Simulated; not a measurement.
Below is a relaxed structure of MnSe. The cell was found from a structure generator's guess, not taken from experiment.

All numbers below come from DFT PBE, scalar-relativistic, plane waves, PAW. Cutoff 420 eV, Γ-centred mesh, Gaussian smearing, collinear spin.

```yaml
crystal:
  lattice:
    - [3.15972, 0.00000, 0.00000]
    - [0.00000, 3.15972, 0.00000]
    - [0.00000, 0.00000, 3.15972]
  atoms:
    - { symbol: Mn, position: [0.00000, 0.00000, 0.00000] }
    - { symbol: Se, position: [0.50000, 0.50000, 0.50000] }
```

The zero of energy is the elements' standard structures at the same level; no fitted shifts are applied.

Problem. What space group does it have?

Solution. Pm-3m (No. 221), the caesium chloride type. Conventional cell: a = 3.160 Å. Around Mn lie 8 Se at 2.74 Å and 6 Mn at 3.16 Å; Se has 8 Mn at 2.74 Å and 6 Se at 3.16 Å.

Problem. How far does it lie from the elements in energy?

Solution. +0.05 eV/atom. The separate elements lie lower, so it is unstable against them.

Problem. Is it a metal?

Solution. Yes, bands cross the Fermi level on the 18×18×18 mesh.

Problem. Which magnetic moments does it keep?

Solution. 1.57 μB per atom net, the space between the atoms included; by site: Mn 3.2; Se -0.2 μB.

The last run used collinear spin, an 18×18×18 mesh for its 2-atom cell and Gaussian smearing of 0.10 eV. No Hubbard U is applied to the 3d shell of Mn. The reference form of Se is held partly by dispersion forces, which this level lacks. Another magnetic order may lie lower. A structure relaxed within its symmetry needn't be a true minimum.

Wall-clock times with 2 atoms in the input, where recorded: PBE single point, 4.6 s; PBE cell relaxation (3 runs), 6.3 to 64 s each. They ran on one thread of Arm Neoverse V2. Launch command: `dft run input.yaml --threads 1 --pin off --max-ram 2048MiB --backend cpu --events-out ev --progress --plain --runs-dir out`. Each time covers all that its run computed. The hosts were shared, and the program was a development build.
